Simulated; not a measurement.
**RuS2 (CdI2 type): how the settings move a single-point run**

Question: which choices in the input matter for RuS2 (CdI2 type)?

Program: an electronic-structure code. Level of theory: reference: DFT PBEsol, scalar-relativistic, plane waves, PAW. These are calculated values, not measurements.

1 further run of the same task is left out (it didn't finish).

## 1. Starting point

It takes space group P-3m1 (No. 164, trigonal). Conventional cell: a = 3.371 Å, b = 3.371 Å, c = 4.887 Å, α = 90.00°, β = 90.00°, γ = 120.00°. Ru (site symmetry -3m) has 6 S at 2.35 Å as nearest neighbours. S (site symmetry 3m) is surrounded by 3 Ru at 2.35 Å.

Structure file:

```cif
data_structure
_symmetry_space_group_name_H-M 'P 1'
_symmetry_Int_Tables_number 1
_cell_length_a 3.3709
_cell_length_b 3.3709
_cell_length_c 4.8872
_cell_angle_alpha 90.000
_cell_angle_beta 90.000
_cell_angle_gamma 120.000
_cell_volume 48.09
loop_
_atom_site_label
_atom_site_type_symbol
_atom_site_fract_x
_atom_site_fract_y
_atom_site_fract_z
_atom_site_occupancy
Ru1 Ru 0.00000 0.00000 0.00000 1
S1 S 0.33333 0.66667 0.26955 1
S2 S 0.66667 0.33333 0.73045 1
```

## 2. Baseline

input.yaml

```yaml
crystal:
  lattice:
    - [3.3708525769, 0.0, 0.0]
    - [-1.6854262884, 2.919243964, 0.0]
    - [0.0, 0.0, 4.8871536491]
  atoms:
    - { symbol: Ru, position: [0.0, 0.0, 0.0], spin: 0.29 }
    - { symbol: S, position: [0.3333333333, 0.6666666667, 0.269547681] }
    - { symbol: S, position: [0.6666666667, 0.3333333333, 0.730452319] }
basis:
  ecutwfc: 420
  ecutrho_ratio: 4
kpoints:
  mp_grid: { grid: [10, 10, 6] }
  band_path:
    path:
      - [[0.0, 0.0, 0.0], [0.5, 0.0, 0.0], [0.33333333, 0.33333333, 0.0], [0.0, 0.0, 0.0], [0.0, 0.0, 0.5], [0.5, 0.0, 0.5], [0.33333333, 0.33333333, 0.5], [0.0, 0.0, 0.5]]
      - [[0.5, 0.0, 0.5], [0.5, 0.0, 0.0]]
      - [[0.33333333, 0.33333333, 0.5], [0.33333333, 0.33333333, 0.0]]
    npoints: 14
hamiltonian:
  xc: pbesol
scf:
  occupations: { method: gaussian, width: 0.05 }
  lower_state_search: "off"
  n_extra_bands: 13
output:
  forces: true
  stress: true
  eigenvalues: true
  populations: true
  dos: { projected: true, de: 0.02, nscf_kmesh: { grid: [15, 15, 9] } }
  bader: false
  write_density: true
  write_potential: true
  elf: true
  volumetric_format: npy
magnetization:
  spin_polarized: true
checkpoint:
  read: start.run
  write: ck
  compress: false
  write_wavefunctions: false
  write_every: 100000
```

On the command line:

```bash
dft run input.yaml --threads 4 --pin off --max-ram 4096MiB --backend cpu --events-out ev --progress --plain --runs-dir out
```

## 3. Changing settings: occupations.method cold, occupations.width 0.001, lower_state_search left out

input.yaml

```yaml
crystal:
  lattice:
    - [3.370852576896, -2.886749366568e-11, 0.0]
    - [-1.685426288423, 2.919243964018, 0.0]
    - [0.0, 0.0, 4.8871536491]
  atoms:
    - { symbol: Ru, position: [0.0, 0.0, 0.0], spin: 2.0 }
    - { symbol: S, position: [0.3333333333333, 0.6666666666667, 0.269547681] }
    - { symbol: S, position: [0.6666666666667, 0.3333333333333, 0.730452319] }
basis:
  ecutwfc: 420
  ecutrho_ratio: 4
kpoints:
  mp_grid: { grid: [10, 10, 6] }
hamiltonian:
  xc: pbesol
scf:
  occupations: { method: cold, width: 0.001 }
output:
  forces: true
  stress: true
magnetization:
  spin_polarized: true
```

## 4. Changed: occupations.method methfessel_paxton, occupations.width 0.2, lower_state_search left out

input.yaml

```yaml
crystal:
  lattice:
    - [3.370852576896, -2.886749366568e-11, 0.0]
    - [-1.685426288423, 2.919243964018, 0.0]
    - [0.0, 0.0, 4.8871536491]
  atoms:
    - { symbol: Ru, position: [0.0, 0.0, 0.0], spin: 2.0 }
    - { symbol: S, position: [0.3333333333333, 0.6666666666667, 0.269547681] }
    - { symbol: S, position: [0.6666666666667, 0.3333333333333, 0.730452319] }
basis:
  ecutwfc: 420
  ecutrho_ratio: 4
kpoints:
  mp_grid: { grid: [10, 10, 6] }
hamiltonian:
  xc: pbesol
scf:
  occupations: { method: methfessel_paxton, width: 0.2 }
output:
  forces: true
  stress: true
magnetization:
  spin_polarized: true
```

## 5. Changing settings: xc r2scan, lower_state_search left out

input.yaml

```yaml
crystal:
  lattice:
    - [3.370852576896, -2.886749366568e-11, 0.0]
    - [-1.685426288423, 2.919243964018, 0.0]
    - [0.0, 0.0, 4.8871536491]
  atoms:
    - { symbol: Ru, position: [0.0, 0.0, 0.0], spin: 2.0 }
    - { symbol: S, position: [0.3333333333333, 0.6666666666667, 0.269547681] }
    - { symbol: S, position: [0.6666666666667, 0.3333333333333, 0.730452319] }
basis:
  ecutwfc: 420
  ecutrho_ratio: 4
kpoints:
  mp_grid: { grid: [10, 10, 6] }
hamiltonian:
  xc: r2scan
scf:
  occupations: { method: gaussian, width: 0.05 }
output:
  forces: true
  stress: true
magnetization:
  spin_polarized: true
```

**Question.** What will these runs give? Wanted: for each run, ending; energy change; pressure; gap; abs. moment; force.

**Answer**, as computed:

| run | ending | energy change | pressure (GPa) | gap (eV) | abs. moment (μB) | force (eV/Å) | cycles | time |
| --- | --- | --- | --- | --- | --- | --- | --- | --- |
| reference | converged | 0 | 0.0 | 0.00 | 0.41 | 0.00 | - | 14 s |
| 1: occupations.method cold, occupations.width 0.001, lower_state_search left out | converged | 0.0 meV/atom (σ→0) | 0.0 | 0.00 | 0.42 | 0.00 | 17 | 7 s |
| 2: occupations.method methfessel_paxton, occupations.width 0.2, lower_state_search left out | converged | +0.1 meV/atom (σ→0) | -0.1 | 0.00 | 0.27 | 0.01 | 33 | 14 s |
| 3: xc r2scan, lower_state_search left out | converged | not comparable | 6.1 | 0.00 | 1.12 | 0.05 | 18 | 13 s |

Times don't compare one to one where runs were asked for different outputs or read a saved state (see the inputs); cycles may leave out searches for a lower state.

Residual by cycle in the longest SCF loop of each run; runs are numbered as in the table. The quantity is the density residual dr2, in eV.

```
cycle  reference   run 1    run 2   run 3
    1    6.2e-11    3.65     3.66    4.15
    4          -  0.0326    0.062  0.0614
    7          -  1.1e-4   6.6e-4  0.0033
   10          -  2.1e-6   1.1e-4  1.0e-5
   13          -  5.4e-8   9.0e-9  1.8e-7
   16          -  1.3e-9   4.3e-8  9.0e-9
   18          -       -  2.2e-10  2.2e-9
   21          -       -   3.0e-6       -
   24          -       -   5.2e-5       -
   27          -       -   2.3e-5       -
   30          -       -   4.4e-4       -
   33          -       -  3.2e-11       -
```

**Reading.** Of the converged runs whose energies compare with the reference's, «occupations.method methfessel_paxton, occupations.width 0.2, lower_state_search left out» moves the energy most (+0.1 meV/atom) and «occupations.method cold, occupations.width 0.001, lower_state_search left out» least (0.0 meV/atom). Run 3 ran under the cutoff that the potentials recommend, as the log warns, so basis error is mixed into its values.

Run times: 5 timed runs behind this (inputs of 3 atoms; 1 unconverged or failed) lasted 7 to 70 s of wall time each (median 14 s), on 4 threads of Arm Neoverse N1. The hosts were shared with other jobs. The program was a development build.
